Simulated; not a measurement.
Mo₂N at a changed volume — field gradients at the nuclei

The cell is a COD entry, relaxed with PBE at fixed cell and then changed (volume scaled by 1.02, ions relaxed).

```cif
data_Mo2N
_symmetry_space_group_name_H-M 'I4_1/amd:1'
_symmetry_Int_Tables_number 141
_cell_length_a 4.2278
_cell_length_b 4.2278
_cell_length_c 8.0530
_cell_angle_alpha 90.000
_cell_angle_beta 90.000
_cell_angle_gamma 90.000
loop_
_atom_site_label
_atom_site_type_symbol
_atom_site_symmetry_multiplicity
_atom_site_Wyckoff_symbol
_atom_site_fract_x
_atom_site_fract_y
_atom_site_fract_z
Mo Mo 8 e 0.0000 0.0000 0.2603
N N 4 a 0.0000 0.0000 0.0000
```

One atom of each set is listed; the run and its k-mesh use a cell of 6 atoms with edges of 5.01, 5.01, 5.01 Å.

The numbers come from a DFT calculation (PBE, plane waves and PAW, scalar-relativistic, 420 eV cutoff, Γ-centred 16×16×16 k-points, Fermi–Dirac smearing 0.05 eV).

C_Q = eQV_zz/h, which is 24.18 MHz for Q = 1 b and V_zz = 10²¹ V/m²; η = (V_xx − V_yy)/V_zz.

Mo-95: I = 5/2, Q = -22.00 mb; N-14: I = 1, Q = 20.44 mb. Nuclear quadrupole moments: year-2017 set (Pyykkö).

**Question.** What field gradients does the calculation give at each kind of site?

**Answer.** 

| site | atoms | first shell | V_zz (10²¹ V/m²) | η | C_Q (MHz) |
| --- | --- | --- | --- | --- | --- |
| Mo | 4 | 3 N at 2.10–2.12 Å | -4.61 | 0.19 | 2.45 |
| N | 2 | 6 Mo at 2.10–2.12 Å | 1.24 | 0.00 | 0.614 |

An axis of threefold or higher order runs through N, so V_zz lies along it and η is zero. At Mo V_zz stands upright on the plane through its three neighbours (within 1°).

With no gap above 0.1 eV, as in a metal, the gradients can converge slowly in k. Without spin–orbit coupling (the program notes it for Mo) the gradients can shift by some per cent, and by up to a factor of two, as the program warns.

The relaxation (3 steps) took 93 s of wall time (93 s of CPU time) and 1.1 GiB at its peak, on 1 thread of Intel Xeon 6975P-C (Granite Rapids) (x86_64; 16 cores open to the job, memory cap 3.0 GiB, no GPU), a shared host with a load of 0.7 a core.
